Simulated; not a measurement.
**CuO: equation of state with PBE**

The system is CuO.

```
Cu O
1.0
     2.83633    0.00000    0.00000
    -1.41816    2.45633    0.00000
     0.00000    0.00000    2.76811
Cu O
1 1
Cartesian
  0.0000 0.0000 0.0000
  1.4182 0.8188 1.3841
```

Measurements of this composition are mostly on another form, of space group No. 15.

```
Program             : unnamed code
Task                : equation of state
Functional          : PBE
Potentials or basis : all-electron LAPW, scalar-relativistic
Basis error allowed : 0.0005 eV/atom
k mesh              : 11 × 11 × 10
Occupations         : fermi-dirac, width 0.05 eV
Spin                : no spin polarisation
```

```json
{
 "Equilibrium volume": "9.61 Å³/atom",
 "Bulk modulus at fixed shape and positions": "170 GPa",
 "Pressure derivative of the bulk modulus": "4.8"
}
```

Energy against volume, from the lowest point:
```csv
volume (Å³/atom),energy (meV/atom)
9.064,18.49
9.257,7.43
9.450,1.45
9.643,0.00
9.836,2.58
10.028,8.75
10.221,18.11
```

All runs of the series together: 4.2 min on 1 thread of AMD EPYC 7R43 64-Core Processor (Zen 3), on a shared host.

Caveat: the cell was scaled at fixed shape and fractional positions, which overstates the stiffness of a crystal with free parameters, most of all of layers and chains; the run has no spin polarisation.
